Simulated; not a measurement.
Computed with DFT PBE, scalar-relativistic, plane waves, PAW. Settings: cutoff 420 eV, Γ-centred meshes spaced at most about 0.3 Å⁻¹, and about 0.25 Å⁻¹ or finer for metals (2π included), Gaussian smearing. Spin is collinear.

These are static total energies at zero pressure.

Question: Order these relaxed structures of GdSc2F3 by energy, lowest first, with the energy over the lowest of them.
1.
(parallel moments up to 6.7 μB)
```
CELL_PARAMETERS angstrom
6.03748 0.00000 0.00000
-3.01874 5.22861 0.00000
0.00000 0.00000 4.21612
ATOMIC_POSITIONS crystal
Sc 0.33333 0.66667 0.50000
Sc 0.66667 0.33333 0.50000
Gd 0.00000 0.00000 0.50000
F 0.33333 0.66667 0.00000
F 0.66667 0.33333 0.00000
F 0.00000 0.00000 0.00000
```

2.
(parallel moments up to 6.5 μB, with smaller opposite ones on Sc)
```
CELL_PARAMETERS angstrom
6.18107 0.00000 0.00000
-3.09053 5.35296 0.00000
0.00000 0.00000 4.19269
ATOMIC_POSITIONS crystal
Sc 0.33333 0.66667 0.50000
Sc 0.66667 0.33333 0.50000
Gd 0.00000 0.00000 0.00000
F 0.33333 0.66667 0.00000
F 0.66667 0.33333 0.00000
F 0.00000 0.00000 0.50000
```

Answer: 1 (0 meV/atom), 2 (268 meV/atom). Forms: cell 1 P6/mmm; cell 2 P6/mmm. Counting F atoms around Gd and Sc (those within 1.25 times the shortest such distance or 1.15 times the sum of covalent radii): cell 1 has Gd 2, Sc 2; cell 2 has Gd 2, Sc 2. Both come from invented guesses.

In such compounds of Gd a zero gap at this level may well be an artefact, since no Hubbard U is applied. Another magnetic order may lie lower. Cells relaxed within their symmetry can be saddle points. Some candidate types were left out of the draw beforehand, so a known form may be missing.
